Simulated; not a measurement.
Space group P-3m1 (No. 164). a = 3.827 Å, b = 3.827 Å, c = 24.155 Å, α = 90.00°, β = 90.00°, γ = 120.00°
```tsv
atom	site	symmetry	x	y	z
Si	2d	3m.	0.6667	0.3333	0.7207
Si	2d	3m.	0.6667	0.3333	0.6234
Si	2c	3m.	0.0000	0.0000	0.7539
Si	2d	3m.	0.3333	0.6667	0.9833
Si	2d	3m.	0.3333	0.6667	0.8853
Si	2c	3m.	0.0000	0.0000	0.1480
As	2d	3m.	0.3333	0.6667	0.5795
```

Equation of state of this Si6As structure (not necessarily the ground state), with shape and atoms relaxed at each volume where symmetry leaves them free. The calculation used an electronic-structure code, DFT PBE, scalar-relativistic, plane waves, PAW.

Cutoff 420 eV; k points 12×12×2 on the computed 14-atom cell (Γ-centred); Gaussian smearing, width 0.02 eV; no spin polarisation.

```
V (Å³/atom)  E − E(largest V) (meV/atom)  P (GPa)  gap on mesh (eV)
     19.256                        50.32     8.45              0.15
     19.912                        22.71     5.15              0.25
     20.568                         7.16     2.57              0.35
     21.225                         0.58     0.80              0.48
     21.881                        -0.76     0.01              0.64
     22.538                        -0.53    -0.09              0.78
     23.194                        -0.23    -0.07              0.80
     24.069                         0.00    -0.03              0.80
```

Q: Fit a third-order Birch–Murnaghan equation, E = E0 + (9V0B0/16)·[(x − 1)³B0' + (x − 1)²(6 − 4x)] with x = (V0/V)^(2/3), to E(V).

A: V0 = 21.97 Å³/atom, B0 = 17 GPa, B0' = 34.0. B0' is unusual or poorly fixed by this range.

The cell holds layers, chains or molecules and no dispersion correction was added, so their binding is poorly described.

The slope of the tabulated pressures gives B = 16 GPa at V0, so the fit is only rough here.

The cell was found from a proposed guess, not taken from experiment.

Timing: of two of the runs behind this (PBE cell relaxation; inputs of 14 atoms), the shorter took 74 s of wall time and the longer 7.8 min, on one thread of Intel Xeon at 2.5 GHz (Skylake/Cascade Lake). Launch command: `dft run input.yaml --threads 1 --pin off --max-ram 2560MiB --backend cpu --events-out ev --progress --plain --runs-dir out`. The hosts were shared with other jobs. The program was a development build.
